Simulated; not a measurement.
Ionic part of the dielectric constant of SnBr$_{3}$, mode by mode

These are results of DFT PBE, scalar-relativistic, plane waves, PAW, not measurements. Plane waves to 420 eV; Γ-centred k mesh 6×6×6; fixed occupations. No spin polarisation. Phonons by linear response, acoustic sum rule imposed.

Space group R3 (No. 146), trigonal, a = 7.339 Å, c = 20.771 Å. Sn on its first site is surrounded by 6 Br at 2.64–2.69 Å; Sn on its second site has 6 Br at 2.96–3.10 Å; around Br on its first site lie 1 Sn at 2.64 Å and 1 Sn at 3.10 Å; Br on its second site is surrounded by 1 Sn at 2.69 Å and 1 Sn at 2.96 Å.

The structure comes from a proposed guess, relaxed at this level; another structure or a mixture of phases may lie lower. Spin–orbit coupling is left out, which matters for heavy elements. Modes under 40 cm⁻¹ are poorly fixed. No dispersion correction is applied, so modes and constants that involve weak contacts between layers, chains or molecules come out too soft.

The primitive cell has V = 322.99 Å³ and ε∞,zz = 2.942. Each polar mode adds Δε = (4.92064×10⁷/V)·S/ν² along z, with S its oscillator strength in e²/amu, ν in cm⁻¹ and V in Å³.

Problem. From these modes, find each Δε and ε0,zz.
```json
{"ν (cm⁻¹)": "56.88", "S_zz (e²/amu)": "0.00077"}
{"ν (cm⁻¹)": "110.04", "S_zz (e²/amu)": "0.00448"}
{"ν (cm⁻¹)": "131.76", "S_zz (e²/amu)": "0.0025"}
{"ν (cm⁻¹)": "160.57", "S_zz (e²/amu)": "0.00189"}
{"ν (cm⁻¹)": "198.15", "S_zz (e²/amu)": "0.08257"}
```

Solution.
```json
{"ν (cm⁻¹)": "56.88", "Δε": "0.04"}
{"ν (cm⁻¹)": "110.04", "Δε": "0.06"}
{"ν (cm⁻¹)": "131.76", "Δε": "0.02"}
{"ν (cm⁻¹)": "160.57", "Δε": "0.01"}
{"ν (cm⁻¹)": "198.15", "Δε": "0.32"}
```

The sum is 0.45, so ε0,zz = 3.39; the run's tensor has 3.39.

Problem. Where do the longitudinal modes lie for a wave vector along z?

Solution. At 57.18, 110.93, 132.19, 160.81, 208.86 cm⁻¹. The Lyddane–Sachs–Teller product Π(ν_LO/ν_TO)² = 1.15 agrees with ε0/ε∞ = 1.15.

Cost: the PBE phonon run behind this took 37 min of wall time on 3 threads of Intel Xeon at 2.5 GHz (Skylake/Cascade Lake), with a peak memory of 5.6 GiB. The command was `dft run input.yaml --threads 3 --pin off --max-ram 7680MiB --backend cpu --events-out ev --progress --plain --runs-dir out`. The host was shared, so the time is rough. The program was a development build.
